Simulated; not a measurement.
## Polymorphs of Pd2Pt

Theory: DFT PBE, scalar-relativistic, plane waves, PAW. Settings: cutoff 420 eV, Γ-centred meshes spaced at most about 0.3 Å⁻¹, and about 0.25 Å⁻¹ or finer for metals (2π included), Gaussian smearing. No spin polarisation.

The zero of energy is the elements' standard structures at the same level; no fitted shifts are applied.

All energies are static (0 K, no zero-point motion). Larger cells and other orderings weren't all tried, so the list isn't exhaustive. These runs have no spin–orbit coupling, which can matter for Pt.

Invented guesses were relaxed alike, and ends that match in structure were merged. ΔE counts from the first row. Coordination counts all near atoms (those within 1.25 times the shortest distance at each site; a plus sign parts nearer from farther groups). The ends were matched against large subsets of the Crystallography Open Database and the Materials Project, so a missing match doesn't prove that a structure is unreported.

```
#        reached from                type and space group  atoms  Å³/atom   coordination  ΔE (meV/atom)  gap on mesh (eV)  in databases
1         random cell                    P6/mmm (No. 191)      3     15.7   Pd 11, Pt 14              0              0.00      no match
2  NbCo2 type (Fd-3m)  cubic Laves (C15), Fd-3m (No. 227)      6     16.1  Pd 6+6, Pt 16            193              0.00      no match
3   Na2S type (Fm-3m)           fluorite, Fm-3m (No. 225)      3     18.6   Pd 4+6, Pt 8            293              0.00      no match
```

The lowest: Space group P6/mmm (No. 191), hexagonal, a = 4.513 Å, c = 2.666 Å. Around Pd lie 5 Pd at 2.61–2.67 Å and 6 Pt at 2.93 Å; around Pt lie 2 Pt at 2.67 Å and 12 Pd at 2.93 Å. Its energy over the elements is +0.12 eV/atom. The separate elements lie lower, so it is unstable against them. An observed structure of this formula, if there is one, may be missing.

```xyz
3
Lattice="4.5133 0.0000 0.0000 -2.2567 3.9086 0.0000 0.0000 0.0000 2.6658" Properties=species:S:1:pos:R:3 pbc="T T T"
Pd    0.0000    2.6058    0.0000
Pd    2.2567    1.3029    0.0000
Pt    0.0000    0.0000    1.3329
```

The second: Space group Fd-3m (No. 227), cubic, a = 7.278 Å. Around Pd lie 6 Pd at 2.57 Å and 6 Pt at 3.02 Å; Pt is surrounded by 12 Pd at 3.02 Å and 4 Pt at 3.15 Å. Counting all near atoms, the first has Pd 11, Pt 14 and the second has Pd 6+6, Pt 16. Cells relaxed within their symmetry can be saddle points. Some candidate types were left out of the draw beforehand, so a known form may be missing.
